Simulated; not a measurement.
The calculation used DFT PBE, scalar-relativistic, plane waves, PAW. Settings: cutoff 420 eV, Γ-centred meshes spaced at most about 0.3 Å⁻¹, and about 0.25 Å⁻¹ or finer for metals (2π included), Gaussian smearing. No spin polarisation in the final relaxations.

All energies are static (0 K, no zero-point motion).

Two relaxed structures of Al4NiPt3:

A.

```cif
data_structure
_symmetry_space_group_name_H-M 'Im-3m'
_symmetry_Int_Tables_number 229
_cell_length_a 6.1009
_cell_length_b 6.1009
_cell_length_c 6.1009
_cell_angle_alpha 90.000
_cell_angle_beta 90.000
_cell_angle_gamma 90.000
_cell_volume 227.08
loop_
_atom_site_label
_atom_site_type_symbol
_atom_site_symmetry_multiplicity
_atom_site_Wyckoff_symbol
_atom_site_fract_x
_atom_site_fract_y
_atom_site_fract_z
_atom_site_occupancy
Al1 Al 8 c 0.25000 0.25000 0.25000 1
Ni1 Ni 2 a 0.00000 0.00000 0.00000 1
Pt1 Pt 6 b 0.00000 0.50000 0.00000 1
```

B.

```cif
data_structure
_symmetry_space_group_name_H-M 'P4/mmm'
_symmetry_Int_Tables_number 123
_cell_length_a 4.2865
_cell_length_b 4.2865
_cell_length_c 6.1616
_cell_angle_alpha 90.000
_cell_angle_beta 90.000
_cell_angle_gamma 90.000
_cell_volume 113.21
loop_
_atom_site_label
_atom_site_type_symbol
_atom_site_symmetry_multiplicity
_atom_site_Wyckoff_symbol
_atom_site_fract_x
_atom_site_fract_y
_atom_site_fract_z
_atom_site_occupancy
Al1 Al 4 i 0.50000 0.00000 0.24137 1
Ni1 Ni 1 a 0.00000 0.00000 0.00000 1
Pt1 Pt 1 c 0.50000 0.50000 0.00000 1
Pt2 Pt 1 b 0.00000 0.00000 0.50000 1
Pt3 Pt 1 d 0.50000 0.50000 0.50000 1
```

Question: Which would you expect to be lower, and how large is the difference?

Answer: B is lower, by 9 meV/atom. A has space group Im-3m (No. 229), 14.2 Å³/atom and no gap on its mesh; B has space group P4/mmm (No. 123), 14.2 Å³/atom and no gap. Counting all near atoms (those within 1.25 times the shortest distance at each site; a plus sign parts nearer from farther groups), A and B both have Al 8+6, Ni 8+6, Pt 8+6. Both come from invented guesses.

For metals, differences of a few meV/atom aren't resolved. These runs have no spin–orbit coupling, which can matter for Pt. Trial moments died out on the coarse mesh in Im-3m and P4/mmm; another magnetic start might hold. With atoms moved at random, Im-3m came back. Other cells relaxed within their symmetry can be saddle points.

Wall-clock times with 8 atoms in the input, where recorded: PBE single point (2 runs), 6.9 to 14 s each; PBE cell relaxation (2 runs), 33 to 56 s each. They ran on one thread of Intel Xeon 6975P-C (Granite Rapids). Launch command: `dft run input.yaml --threads 1 --pin off --max-ram 2560MiB --backend cpu --events-out ev --progress --plain --runs-dir out`. This isn't a like-for-like benchmark. The hosts were shared, and the program was a development build.
